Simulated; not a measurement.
The elements of this relaxed trial crystal are hidden behind letters.

```
lattice vectors (Å)
   3.1680    0.0000    0.0000
   0.0000    3.1680    0.0000
   0.0000    0.0000    9.3311
fractional positions
X 0.0000 0.0000 0.3305
X 0.5000 0.5000 0.1707
X 0.5000 0.5000 0.5000
X 0.0000 0.0000 0.6695
X 0.5000 0.5000 0.8293
Z 0.0000 0.0000 0.0000
```

Theory: DFT PBE, scalar-relativistic, plane waves, PAW. Settings of the last relaxation (6-atom cell): 420 eV, 10×10×4 k points, Gaussian smearing of 0.10 eV, no spin polarisation.

| Property | Result |
| --- | --- |
| Space group | P4/mmm (No. 123) |
| Conventional cell | a = 3.168 Å, c = 9.331 Å |
| Volume per atom | 15.61 Å³ |
| Density | 10.33 g/cm³ |
| Formation energy | +0.10 eV/atom |
| Gap on the 10×10×4 mesh of the 6-atom cell | 0 eV (a metal) |

Energies are uncorrected and count from the elements' standard states at the same level.

Q: X is a d-block element of period 5 and Z is a d-block element of period 5. Which elements are they?

A: X = Mo, Z = Rh, so the formula is Mo5Rh. Density times volume gives a mean mass of 10.33 × 15.61/1.6605 = 97.1 u per atom, and this set has 97.1 u. Mo on a site of symmetry 4mm is surrounded by 8 Mo at 2.69–2.74 Å, 1 Rh at 3.08 Å and 5 Mo at 3.16–3.17 Å; around Mo on a second site of symmetry 4mm lie 4 Mo at 2.69 Å, 4 Rh at 2.75 Å and 6 Mo at 3.07–3.18 Å; Rh is surrounded by 8 Mo at 2.75 Å, 2 Mo at 3.08 Å and 4 Rh at 3.17 Å; 1 more site not described. Other sets within the hints have nearly the same mass, so mass alone doesn't settle it; this one was computed.

Symmetry constrained the relaxation, so the result can be a saddle point. Another cell of the same search, in P4/nmm, lies 95 meV/atom lower, so this cell isn't the stable form at this level.

Wall times, where recorded: PBE single point (6 atoms), 23 s; PBE cell relaxation (3 runs, 6 to 12 atoms), 26 s to 4.7 min each. They ran on one thread of Intel Xeon Platinum 8259CL (Skylake/Cascade Lake). Launch command: `dft run input.yaml --threads 1 --pin off --max-ram 2560MiB --backend cpu --events-out ev --progress --plain --runs-dir out`. Each time covers all that its run computed. The hosts were shared, and the program was a development build.
